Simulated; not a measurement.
A single layer of Gd₂CCl₂ after relaxation:

```xyz
5
Lattice="3.7344 0.0000 0.0000 -1.8672 3.2341 0.0000 0.0000 0.0000 36.7943" Properties=species:S:1:pos:R:3 pbc="T T F"
Gd    0.0000    2.1561   18.3695
Gd    1.8672    1.0780   15.6305
C     0.0000    0.0000   17.0000
Cl    1.8672    1.0780   20.1296
Cl    0.0000    2.1561   13.8704
```

The calculation used DFT PBE+D3(BJ), scalar-relativistic, plane waves, PAW. Plane waves to 420 eV, a k mesh through Γ of 12×12×1 on the computed 5-atom cell and Gaussian smearing (0.02 eV); collinear spin with starting moments 7.6 7.6 -0.1 0.0 0.0 μB. The sheet is isolated along c (Coulomb cut-off).

```json
{
 "Band gap on the sampled k points": "0.49 eV",
 "Least direct gap": "0.50 eV (nearly direct)",
 "Ionisation potential from the Kohn-Sham band edge": "5.70 eV",
 "Electron affinity from the Kohn-Sham band edge": "5.20 eV",
 "Moment": "14.00 μB per cell"
}
```

The state reached may not be the lowest one. Spin-orbit coupling is left out, which matters for the bands of heavy elements. Without a Hubbard U the f levels lie too near the Fermi level, so gaps, band edges and the localisation of f electrons are unreliable. The sheet is a generated trial structure of the M2XT2 type, which may not exist. Gaps are read on the k points sampled, so a band crossing between them can be missed. Semilocal functionals without U can misjudge the magnetic state of such a slab.

Time and hardware: the PBE+D3(BJ) single point behind this (5 atoms in its input) took 70 s of wall time on 4 threads of Arm Neoverse V2, with a peak memory of 1.8 GiB. Command: `dft run input.yaml --threads 4 --pin off --max-ram 10240MiB --backend cpu --events-out ev --progress --plain --runs-dir out`. The host was shared, so the time is rough. The program was a development build.
